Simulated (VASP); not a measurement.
## A VASP 6.6.1 relaxation on CaS

INCAR

```
NELM = 79
EDIFF = 1E-7
EDIFFG = -5E-3
PREC = Accurate
NSW = 40
SIGMA = 0.1
ISIF = 3
PSTRESS = 100
ISMEAR = 1
IBRION = 2
LREAL = .FALSE.
ENCUT = 600
LWAVE = .FALSE.
LCHARG = .FALSE.
GGA = CA
LASPH = .TRUE.
NBANDS = 15
```

KPOINTS

```
KPOINTS created by Atomic Simulation Environment
0
Gamma
8 8 8
0 0 0
```

POSCAR

```
Ca S
 1.0000000000000000
     0.0000000000000000    2.8565782364196779    2.8565782364196779
     2.8565782364196779    0.0000000000000000    2.8565782364196779
     2.8565782364196779    2.8565782364196779    0.0000000000000000
 Ca  S
   1   1
Cartesian
  0.0000000000000000  0.0000000000000000 -0.0000000000000000
  2.8565782364196779  2.8565782364196779  2.8565782364196779
```

The recommended LDA PAW datasets give the neutral cell 16 valence electrons.

Command

```
mpirun -np 1 vasp_std
```

Q: Predict the outcome of this run.

A: It converged. Results: relaxed cell vector lengths 3.790, 3.790, 3.790 Å; relaxed cell volume 38.51 Å³.

OSZICAR

```
N       E                     dE             d eps       ncg     rms          rms(c)
DAV:   1     0.118891704471E+03    0.11889E+03   -0.82430E+03   870   0.112E+03
DAV:   2    -0.655124975359E+01   -0.12544E+03   -0.11900E+03  1080   0.266E+02
DAV:   3    -0.114569038848E+02   -0.49057E+01   -0.48647E+01  1187   0.513E+01
DAV:   4    -0.116874815243E+02   -0.23058E+00   -0.23041E+00  1256   0.935E+00
DAV:   5    -0.116890340150E+02   -0.15525E-02   -0.15523E-02  1122   0.908E-01    0.514E+00
DAV:   6    -0.114160014289E+02    0.27303E+00   -0.39307E-01  1031   0.330E+00    0.331E+00
DAV:   7    -0.113893616519E+02    0.26640E-01   -0.86100E-02  1144   0.191E+00    0.164E+00
DAV:   8    -0.113863663041E+02    0.29953E-02   -0.13859E-02  1052   0.101E+00    0.294E-01
DAV:   9    -0.113860147751E+02    0.35153E-03   -0.98267E-04  1059   0.287E-01    0.925E-02
DAV:  10    -0.113860593096E+02   -0.44534E-04   -0.14659E-04  1309   0.897E-02    0.169E-02
...
DAV:   6    -0.113021005789E+02   -0.34285E-07   -0.29214E-07   884   0.338E-03
   5 F= -.88966042E+01 E0= -.88966155E+01  d E =-.162089E-04
       N       E                     dE             d eps       ncg     rms          rms(c)
DAV:   1    -0.113001290534E+02    0.19715E-02   -0.16140E-03  1157   0.390E-01    0.555E-02
DAV:   2    -0.113000794802E+02    0.49573E-04   -0.12202E-04  1096   0.101E-01    0.245E-02
DAV:   3    -0.113000650195E+02    0.14461E-04   -0.66842E-05  1467   0.655E-02    0.127E-02
DAV:   4    -0.113000654754E+02   -0.45589E-06   -0.20621E-06   989   0.149E-02    0.653E-03
DAV:   5    -0.113000660695E+02   -0.59410E-06   -0.10507E-06  1337   0.393E-03    0.105E-03
DAV:   6    -0.113000660732E+02   -0.36509E-08   -0.35280E-08   540   0.125E-03
   6 F= -.88966139E+01 E0= -.88966252E+01  d E =-.259470E-04
```

| ionic step | ΔH (meV/atom) | volume (Å³) | largest force (eV/Å) | pressure (GPa) | electronic steps |
| --- | --- | --- | --- | --- | --- |
| 1 | 0.0 | 46.62 | 0.000 | -4.32 | 13 |
| 2 | -99.9 | 33.93 | 0.000 | 27.03 | 11 |
| 3 | -210.1 | 38.60 | 0.000 | 9.74 | 11 |
| 4 | -210.1 | 38.45 | 0.000 | 10.14 | 6 |
| 5 | -210.2 | 38.54 | 0.000 | 9.91 | 6 |
| 6 | -210.2 | 38.51 | 0.000 | 10.00 | 6 |

 The volume moved far on the plane waves of the start cell, so a restart from CONTCAR is due.

On sound settings the LDA relaxation ends at 43.26 Å³.

Timing: the VASP run behind this (2 atoms in its input) took 1.9 min of wall time on one MPI rank of Intel Xeon Platinum 8488C. The host was shared with other jobs, which can slow a run.
